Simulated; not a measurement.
Nd₂H₃: start and end of a relaxation

The guess for Nd₂H₃ was made by a generator: species swapped into a database cell of Tb2O3 (P-3m1, No. 164), with Nd on the Tb sites and H on the O sites. Lengths were set from tabulated atomic sizes, so they are only a guess.

start.cif

```cif
data_structure
_symmetry_space_group_name_H-M 'P-3m1'
_symmetry_Int_Tables_number 164
_cell_length_a 3.6928
_cell_length_b 3.6928
_cell_length_c 5.8505
_cell_angle_alpha 90.000
_cell_angle_beta 90.000
_cell_angle_gamma 120.000
_cell_volume 69.09
loop_
_atom_site_label
_atom_site_type_symbol
_atom_site_symmetry_multiplicity
_atom_site_Wyckoff_symbol
_atom_site_fract_x
_atom_site_fract_y
_atom_site_fract_z
_atom_site_occupancy
Nd1 Nd 2 d 0.66667 0.33333 0.75087 1
H1 H 2 d 0.66667 0.33333 0.35402 1
H2 H 1 a 0.00000 0.00000 0.00000 1
```

Computed with DFT PBE, scalar-relativistic, plane waves, PAW, and for the lanthanide a 4f-in-core norm-conserving potential. Cutoff 660 eV, Gaussian smearing, Γ-centred meshes. Cell and atoms relax first on a coarse mesh, the cell is then made exact in the group found at 0.06 to 0.08 Å, and last on a converged mesh; the steps can't lower the symmetry of their start. No spin polarisation.

end.cif

```cif
data_structure
_symmetry_space_group_name_H-M 'P-3m1'
_symmetry_Int_Tables_number 164
_cell_length_a 3.7297
_cell_length_b 3.7297
_cell_length_c 6.2845
_cell_angle_alpha 90.000
_cell_angle_beta 90.000
_cell_angle_gamma 120.000
_cell_volume 75.71
loop_
_atom_site_label
_atom_site_type_symbol
_atom_site_symmetry_multiplicity
_atom_site_Wyckoff_symbol
_atom_site_fract_x
_atom_site_fract_y
_atom_site_fract_z
_atom_site_occupancy
Nd1 Nd 2 d 0.66667 0.33333 0.75809 1
H1 H 2 d 0.66667 0.33333 0.38134 1
H2 H 1 a 0.00000 0.00000 0.00000 1
```

The symmetry stays P-3m1 (No. 164). The end has the La2O3 (A sesquioxide) type. The volume per atom grows by 9.6 %, from 13.8 to 15.1 Å³. The shortest distance goes from 2.22 Å (Nd–H) to 2.32 Å (Nd–H).

For Nd₂H₃, the volume per atom is 15.14 Å³. The density is 6.39 g/cm³. The energy over the elements is −0.45 eV/atom and the gap on the 12×12×6 mesh of the 5-atom cell is 0 eV (a metal).

Formation energies are uncorrected and refer to the elements' standard structures at the same level (H₂ as a molecule).

The last run used Gaussian smearing of 0.10 eV. With hydrogen, zero-point motion can shift formation energies by some tens of meV/atom. A later test with randomly moved atoms came back to the same energy, though modes that don't fit the test's cell weren't probed. Another cell of the same search, in R3m, lies 46 meV/atom lower, so this cell isn't the stable form at this level.

The lanthanide is trivalent by construction, without f bands, f moments or other valences. The reference runs of the other elements, and any phases without the lanthanide, used 420 eV, which shifts energies against them by under 10 meV/atom. The lanthanide's reference is the lowest of its hcp, dhcp and fcc cells.

Cost: 3 of the runs behind this (PBE cell relaxation; inputs of 5 atoms) took 12 s to 3 min of wall time each, on one thread of Arm Neoverse V1. Launch command: `dft run input.yaml --threads 1 --pin off --max-ram 2816MiB --backend cpu --events-out ev --progress --plain --runs-dir out`. The hosts were shared, and the program was a development build.
